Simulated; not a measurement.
**EuCd, relaxed from a CsCl-type start to space group P4/mmm (read at 0.02 Å)**

Level of theory: DFT, PBE, scalar-relativistic, collinear spin; plane waves to 420 eV with PAW datasets, 10×10×5 k-mesh, Gaussian smearing of 0.05 eV; PAW files: the program's generated set soft_2.

```xyz
4
Lattice="3.9014 0.0000 0.0000 0.0000 3.9426 3.9426 0.0000 0.0000 7.8852" Properties=species:S:1:pos:R:3 pbc="T T T"
Eu    0.0000    0.0000    0.0000
Cd    1.9507    1.9713    1.9713
Eu    0.0000    0.0000    3.9426
Cd    1.9507    1.9713    5.9139
```

The start was a prototype's sites filled with these elements, not a measured cell.

Magnetic state: antiferromagnetic, site spin moments Eu 6.89, -6.89 μB.

The cell above was scaled in volume, and shape and atoms were relaxed at each volume within its symmetry. Energies are counted from the cell above.

```csv
V (Å³/atom),ΔE (meV/atom),P (GPa),largest moment (μB)
28.65,9.9,2.0,6.87
29.11,5.1,1.4,6.87
29.72,1.2,0.7,6.88
30.32,0.0,0.0,6.89
30.93,1.1,-0.6,6.90
31.53,4.4,-1.1,6.90
32.44,12.7,-1.8,6.91
33.35,24.6,-2.4,6.92
```

Problem. What do the points give for the equilibrium volume, the bulk modulus and its pressure derivative (third-order Birch–Murnaghan)?

Solution. V0 = 30.32 Å³/atom, B0 = 31 GPa, B0′ = 4.8.

B0·V0 = 31.2 GPa × 30.32 Å³ = 5.91 eV/atom sets the scale: near the minimum ΔE ≈ ½ B0 V0 x², with x = V/V0 − 1, and a pressure of 0.3 GPa squeezes the volume by about 1 %. At the ends of the curve: x = −5.5 % predicts 8.9 meV/atom and the run gives 9.9; x = +10.0 % predicts 29.6 meV/atom and the run gives 24.6. The curve is steeper than the parabola on the compressed side and flatter on the expanded side: the bulk modulus rises with pressure.

Without a U the 4f levels of Eu lie too near the Fermi level, so their share of the states there, and what hangs on it, is overstated. Spin–orbit coupling, which matters for such heavy elements, is left out. The run wasn't fully tested for a lower electronic state. Site moments are of spin, integrated over atomic spheres. The run is a metal.

Time and hardware: 8 of the runs behind this (inputs of 4 atoms) took 44 s to 4.4 min of wall time each (median 50 s), on 2 threads of Arm Neoverse V2. Launch command: `dft run input.yaml --threads 2 --pin off --max-ram 2662MiB --backend cpu --events-out ev --progress --plain --runs-dir out`. The hosts were shared with other jobs. The program was a development build.
